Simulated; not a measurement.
LaMg: the change of energy above given cell and pressure with volume ratio

Plane-wave density functional theory, PAW datasets, Gaussian smearing 0.05 eV: equation of state, the given zero-pressure cell scaled in volume with shape and atoms relaxed. The results are calculated, by an electronic-structure code.

The cell before it is scaled or strained (space group Pm-3m, No. 221):
```
LaMg
1.0
      3.9101     0.0000     0.0000
      0.0000     3.9101     0.0000
      0.0000     0.0000     3.9101
La Mg
1 1
Direct
  0.00000 0.00000 0.00000
  0.50000 0.50000 0.50000
```

Settings of every row: functional PBEsol; exact exchange fraction 0; fraction rule fixed; exchange screening 0 Å⁻¹; dispersion none; spin treatment none; moment partition spheres; spin axis none; wave cutoff 420 eV; k mesh 8x8x8.

Atom hubbard u: 0 on all atoms.

Limits: no spin-orbit coupling, which matters for these elements.

| row | volume ratio | V (Å³/atom) | energy above given cell (meV per atom) | pressure (GPa) |
| --- | --- | --- | --- | --- |
| 1 | 0.96 | 28.695 | 5.41 | 1.57 |
| 2 | 0.98 | 29.293 | 1.23 | 0.74 |
| 3 | 1 | 29.89 | 0 | -0.02 |
| 4 | 1.02 | 30.488 | ? | ? |
| 5 | 1.04 | 31.086 | 5.39 | -1.34 |

Question: what energy above given cell and pressure should row 4 give?

Worked fit of energy above given cell. Take u = (V_r/V)^(2/3) − 1 with V_r = 29.591 Å³ an atom, which is twice the finite (Eulerian) strain; such expansions in the strain, on which the Birch-Murnaghan equation of state is built, carry the rest volume and the bulk modulus. The shown rows have u = 0.02071, 0.00677, -0.00668, -0.03232. Least squares give energy above given cell = 0.263 + 89.63 × u + 7680.6 × u² meV per atom; a straight line predicts inner rows, each left out in turn, worse (root mean square 3.4 against 0.017 meV per atom). The rows lie off it by 0.00, 0.01, -0.01, 0.00. Its lowest point lies at u = -0.0058, or V = 29.85 Å³ an atom, and the curvature there gives the bulk modulus with shape and atoms relaxed, B = (4/9)(1 + u)² E″(u)/V = 36.2 GPa. The withheld row has u = -0.01971, so the fit gives 0.263 + 89.63 × (-0.01971) + 7680.6 × (-0.01971)² = 1.48 meV per atom.

The calculation gave 1.47 meV per atom. The fit lies 0.01 meV per atom (0.18 % of the column's range) above it, one unit of the last digit.

Worked fit of pressure. Take u = (V_r/V)^(2/3) − 1 with V_r = 29.591 Å³ an atom, which is twice the finite (Eulerian) strain; such expansions in the strain, on which the Birch-Murnaghan equation of state is built, carry the rest volume and the bulk modulus. The shown rows have u = 0.02071, 0.00677, -0.00668, -0.03232. Least squares give pressure = 0.352 + 56.31 × u + 122.5 × u² GPa; a straight line predicts inner rows, each left out in turn, worse (root mean square 0.054 against 0.0028 GPa). All shown rows lie on it to the printed digit. The pressure vanishes at u = -0.0063, or V = 29.87 Å³ an atom, and there the bulk modulus with shape and atoms relaxed is B = −V dP/dV = (2/3)(1 + u) dP/du = 36.3 GPa. The withheld row has u = -0.01971, so the fit gives 0.352 + 56.31 × (-0.01971) + 122.5 × (-0.01971)² = -0.71 GPa.

The calculation gave -0.71 GPa. The fit meets it to the printed digit.

Timing: 5 of the runs behind this (PBEsol single point; inputs of 2 atoms) took 0.75 to 0.8 s of wall time each (median 0.78 s), on 4 threads of Arm Neoverse V1. Launch command: `dft run input.yaml --threads 4 --pin off --max-ram 6144MiB --backend cpu --events-out ev --progress --plain --runs-dir out`. The hosts were shared, and the program was a development build.
